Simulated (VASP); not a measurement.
# PbTe: on-the-fly training of a machine-learned force field

PbTe, Pnma (no. 62), 16 atoms in the cell. PBEsol, machine-learned force field (on-the-fly training); PAW potentials Pb, Te (PBE set).

Atoms in the training cell: 16; Temperature the field is meant for (K): 500; Ensemble of the training: NpT, Langevin, temperature ramp.

## Input

INCAR:
```
PREC     = Normal         # precision mode
ENCUT    = 230            # plane-wave cutoff, eV
EDIFF    = 1E-6           # SCF threshold, eV
ISMEAR   = 0              # smearing method
SIGMA    = 0.2            # smearing width, eV
ALGO     = Normal         # electronic algorithm
LREAL    = Auto         
LASPH    = T              # aspherical terms in the spheres
NELM     = 80             # most SCF steps
NELMIN   = 4            
LWAVE    = F              # write WAVECAR
LCHARG   = F              # write CHGCAR
GGA      = PS             # functional
KPAR     = 4            
IBRION   = 0              # ionic algorithm
NSW      = 2000           # ionic steps
POTIM    = 3              # step
TEBEG    = 150          
TEEND    = 650          
ISYM     = 0            
MDALGO   = 3            
LANGEVIN_GAMMA= 10 10        
ISIF     = 3              # what is computed and relaxed
RANDOM_SEED= 743095 0 0   
LANGEVIN_GAMMA_L= 5            
PMASS    = 100          
ML_LMLFF = T            
ML_MODE  = train        
NWRITE   = 0            
ML_MCONF = 600          
ML_MB    = 1200          
```

KPOINTS:
```
k-points
0
Monkhorst-Pack
  2 2 2
```

POSCAR:
```
TePb
1.0
    7.971738500000      0.000000000000      0.000000000000
    0.000000000000      9.141165780000      0.000000000000
    0.000000000000      0.000000000000      7.914968460000
Pb Te
8 8
Direct
    0.992432261686      0.116307286002      0.249372196474
    1.001632588541      0.632456684803      0.252086557421
    0.494308520708      0.119848926006      0.254421002333
    0.510772410211      0.626790376298      0.239395741438
    0.494319461562      0.385502068079      0.752792885248
    0.488494862797      0.874450642107      0.742437000035
   -0.003204462901      0.371796869229      0.743337755572
    0.005696982356      0.874585921708      0.744276853037
    0.754176605595      0.130446933096      0.904161940604
    0.749161127833      0.618562654613      0.915304384095
    0.241388504932      0.125135805834      0.583095804356
    0.248802804805      0.618121709876      0.580379650088
    0.740692585798      0.366104797054      0.418321004762
    0.740556948864      0.882681489184      0.422049145380
    0.233869824684      0.376786176135      0.075031356151
    0.249155378112      0.875286387931      0.068309561881
```

Commands:
```
cat potpaw_PBE.64/Pb/POTCAR potpaw_PBE.64/Te/POTCAR > POTCAR
# POSCAR: the crystal's sites, moved at random by about 0.06 A along each axis
mpirun -np 4 vasp_std > vasp.out
cp ML_ABN ../ML_AB.train
cp ML_FFN ../ML_FF.train
```

## Result

- MD steps with a DFT calculation: 168
- MD steps: 2000
- Force error on the training data while learning (meV/Å): 27.1
- Energy error on the training data while learning (meV/atom): 1.304
- Last threshold of the force error (eV/Å): 0.0236

Errors on the training data as learning went on:

| MD step | Energy (meV/atom) | Forces (meV/Å) | Stress (kbar) |
|---|---|---|---|
| 1 | 3.845 | 28.9 | 15.70 |
| 5 | 0.046 | 30.5 | 0.23 |
| 9 | 0.154 | 26.0 | 0.39 |
| 22 | 0.253 | 17.5 | 0.55 |
| 281 | 0.323 | 14.9 | 1.01 |
| 513 | 0.523 | 16.5 | 0.87 |
| 657 | 0.674 | 17.1 | 0.82 |
| 960 | 0.698 | 19.4 | 0.78 |
| 1227 | 0.880 | 21.4 | 0.78 |
| 1393 | 0.882 | 22.6 | 0.79 |
| 1457 | 0.887 | 23.3 | 0.78 |
| 1586 | 0.929 | 24.4 | 0.78 |
| 1865 | 0.992 | 25.5 | 0.78 |
| 2000 | 1.304 | 27.1 | 0.82 |

DFT calculations in each fifth of the run: 38, 33, 32, 38, 27.

ML_LOGFILE:
```
ML_LOGFILE 0.2.5

* MEMORY INFORMATION ********************

Estimated memory consumption for ML force field generation (MB):

Persistent allocations for force field  :    259.1
|
|-- CMAT for basis  :     49.7
|-- SINV for basis  :     12.5
|-- FMAT for basis  :    167.0
|-- DESC for basis  :      5.8
|-- DESC product matrix  :      6.4

Persistent allocations for ab initio data     :      1.0
|
|-- Ab initio data  :      0.9
|-- Ab initio data (new)  :      0.0

Temporary allocations for sparsification  :     86.8
|
|-- SVD matrices  :     86.7

Other temporary allocations  :     37.8
|
|-- Descriptors  :      6.4
|-- Regression  :     28.6
|-- Prediction  :      2.9

Total memory consumption  :    397.0

********************

* MACHINE LEARNING SETTINGS ********************

General settings
------------------------------------------------------------
Machine learning operation mode in strings (supertag)  :         train (I) ML_MODE
Machine learning operation mode  :             0     ML_ISTART
Machine learning force field type  :        kernel     ML_TYPE
Controls the verbosity of the output at each MD step when machine learning is used  :             1     ML_OUTPUT_MODE
[... 436 lines left out ...]

Program part                                         system clock (sec)       cpu time (sec)
---------------------------------------------------|--------------------|-------------------
Setup (file I/O, parameters,...)                   |              0.423 |              0.408
Descriptor and design matrix                       |             37.864 |             34.954
Sparsification of configurations                   |              4.383 |              4.037
Regression                                         |              6.719 |              6.159
Prediction                                         |             50.570 |             47.245
---------------------------------------------------|--------------------|-------------------
TOTAL                                              |             99.959 |             92.803

********************
```

Limits: this is another structure than the stable one of the compound; these errors are on the data that the field was fitted to, not on fresh structures.

VASP 6.6.1 took 2179 s on 4 cores (AMD EPYC 7R43 (Zen 3)), a shared host.
